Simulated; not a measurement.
Calculated with an electronic-structure code: AgBiSCl₂, settings compared

input.yaml:

```yaml
crystal:
  lattice:
    - [4.056665, 0.0, 0.0]
    - [2.028333, -6.534206, 0.0]
    - [0.0, 0.0, -8.786886]
  atoms:
    - { symbol: Bi, position: [0.2997, 0.4006, 0.75] }
    - { symbol: Bi, position: [0.7003, 0.5994, 0.25] }
    - { symbol: Cl, position: [0.35239, 0.29522, 0.43825] }
    - { symbol: Cl, position: [0.64761, 0.70478, 0.93825] }
    - { symbol: Cl, position: [0.64761, 0.70478, 0.56175] }
    - { symbol: Cl, position: [0.35239, 0.29522, 0.06175] }
    - { symbol: Ag, position: [0.0, 0.0, 0.5] }
    - { symbol: Ag, position: [0.0, 0.0, 0.0] }
    - { symbol: S, position: [0.93727, 0.12546, 0.75] }
    - { symbol: S, position: [0.06273, 0.87454, 0.25] }
  symmetry: { tolerance: 0.0003 }
kpoints:
  mp_grid: { grid: [5, 5, 2], shift: [0, 0, 0] }
magnetization:
  spin_polarized: false
scf:
  occupations: { method: fermi_dirac }
hamiltonian:
  pseudopotentials: { kind: paw }
  xc: pbe
basis:
  ecutwfc: 420
output:
  forces: true
  stress: true
  eigenvalues: true
```

Run with:

```bash
dft run input.yaml --threads 1 --pin off --max-ram 2560MiB --backend cpu --events-out ev --progress --plain --runs-dir out
```

Origin of the cell: a known structure type with other elements, at an estimated volume, so it need not be a known compound.

The smearing width isn't typed, so it takes its default of 0.1 eV.

Output of this run (shortened):

```
Pseudopotentials: kind: paw
Pseudopotential: Bi, paw, valence charge 15, recommended cutoff 420 eV (normal), Bi.paw
Pseudopotential: Cl, paw, valence charge 7, recommended cutoff 420 eV (normal), Cl.paw
Pseudopotential: Ag, paw, valence charge 19, recommended cutoff 420 eV (normal), Ag.paw
Pseudopotential: S, paw, valence charge 6, recommended cutoff 420 eV (normal), S.paw
Functional definition: PBE
  exchange = pbe_x(kappa = kappa, mu = beta*pi^2/3)
  correlation = pbe_c(beta = beta)
Crystal: 10 atoms, lattice volume = 232.915 Å³
Basis set: ecut = 420 eV, 4539 PW (Γ), exchange–correlation on 60×96×120 points (8 copies of the dense FFT grid, shifted against one another)
Bands: 65, of which v1, the nominal top of the filled ones, is band 54 counted from 1 (53 counted from 0)
Symmetry: 8 space group operations
[… 10 lines left out …]
Initial density: superposition of atomic densities (neutral atoms: chi_scale 0, normalization atom), corrected by the library's trained network
Functional: x = pbe(κ = 0.804, μ = 0.219515), c = pbe(β = 0.066725)
SCF iter   1: F=—  HF=-46101.860762 eV  Δρ=2.12e-3  dr2=1.61e-2  defer=4
SCF iter   2: F=—  HF=-46101.860709 eV  Δρ=8.76e-4  dr2=1.80e-3  defer=4
SCF iter   3: F=—  HF=-46101.861024 eV  Δρ=3.16e-4  dr2=2.30e-4
SCF iter   4: F=—  HF=-46101.861134 eV  Δρ=1.22e-4  dr2=3.66e-5
SCF iter   5: F=—  HF=-46101.861231 eV  Δρ=3.86e-5  dr2=4.68e-6
SCF iter   6: F=—  HF=-46101.861233 eV  Δρ=1.32e-5  dr2=7.11e-7
SCF iter   7: F=-46101.861234 eV  HF=-46101.861234 eV  Δρ=3.93e-6  dr2=4.77e-8
SCF 1 converged in 7 iterations: F = -46101.861234 eV  dr2 = 4.77e-8
SCF converged after 7 iterations
Free energy (F): -46101.861234 eV
Harris-Foulkes:  -46101.861234 eV  (|F-HF|=5.46e-8)
Internal energy: -46101.852614 eV  (E = F + TS)
E sigma→0 (E₀):  -46101.856924 eV
Entropy (-TS):   -0.008620 eV (-0.862 meV/atom)
Fermi energy:    8.552586 eV
--- Per-component energies (eV) ---
  E_band       = -1009.285219
  E_kinetic    = 2517.512950
  E_local      = -11112.029159  (includes V_loc(G=0)·N_el)
  E_nonlocal   = 1460.361310
  E_hartree    = 4471.709572
  E_xc         = -1295.403139
  E_vxc        = -1421.202104  (∫ρ·V_xc dr)
  E_paw        = -32970.518805  (= ΣΔE_a)
  E_vpaw       = -1397.341551  (= ΣTr[D̂ρ^β])
  E_aug_tail   = 0.000119  (compensation charges beyond the density's cutoff)
  E_ewald      = -9173.485462
  E_smearing   = -0.008620  (= −TS)
  Σ components = -46101.861234   (vs F -46101.861234, Δ=0.00e0)
--- Forces (eV/Å), atoms counted from 1 ---
  atom   1  Bi     0.000000    -0.029213     0.000000
  atom   2  Bi    -0.000000     0.029213     0.000000
  atom   3  Cl     0.000000    -0.511922     0.001649
[… 2 lines left out …]
  atom   6  Cl     0.000000    -0.511922    -0.001649
  atom   7  Ag    -0.000000    -0.000000    -0.000000
  atom   8  Ag     0.000000    -0.000000     0.000000
  atom   9  S      0.000000    -1.089037     0.000000
  atom  10  S     -0.000000     1.089037     0.000000
  max |Σ_I F_I| component: 4.34e-19 eV/Å
--- Stress (GPa, compression-positive) ---
        2.039261      -0.000000       0.000000
       -0.000000       3.242916       0.000000
        0.000000       0.000000       5.526058
  P = ⅓ Tr σ = 3.6027 GPa (36.027 kbar)
```

The same input was run again with these changes:

1. `basis.ecutrho_ratio` default → 9
2. `crystal.symmetry` { tolerance: 0.0003 } → { detect: false }; `scf.eigensolver.kind` default → davidson; `basis.precision` default → f64
3. `scf.mixing.algorithm` default → msr1; `scf.mixing.beta` default → 0.5; `scf.mixing.ndim` default → 4; `hamiltonian.xc` pbe → pbesol
4. `total_charge` default → -6; `scf.max_iter` default → 50

| run | end | SCF iterations | P (GPa) | max force component (eV/Å) | moment (μB) | ΔE(σ→0) (meV/atom) |
| --- | --- | --- | --- | --- | --- | --- |
| base | converged | 7 | 3.60 | 1.089 | – | 0 |
| 1 | converged | 7 | 3.60 | 1.089 | – | 0.00 |
| 2 | converged | 7 | 3.60 | 1.089 | – | 0.00 |
| 3 | converged | 9 | 0.07 | 1.024 | – | – |
| 4 | converged | 13 | – | 1.672 | – | – |

Energies are compared only where functional, datasets, charge and starting cell are the same.

Not properties of the system: run 4 (a charge that the system can't hold).

Caveats of the base run: no spin-orbit coupling, though heavy elements are present.

Run 3: the k mesh is coarse if the cell is a metal.
Run 4: charged cell with a uniform background, whose pressure depends on convention; the k mesh is coarse if the cell is a metal.

The base run ran for 7.8 s of wall time on 1 CPU thread(s) of a shared host, from the program's own first density.
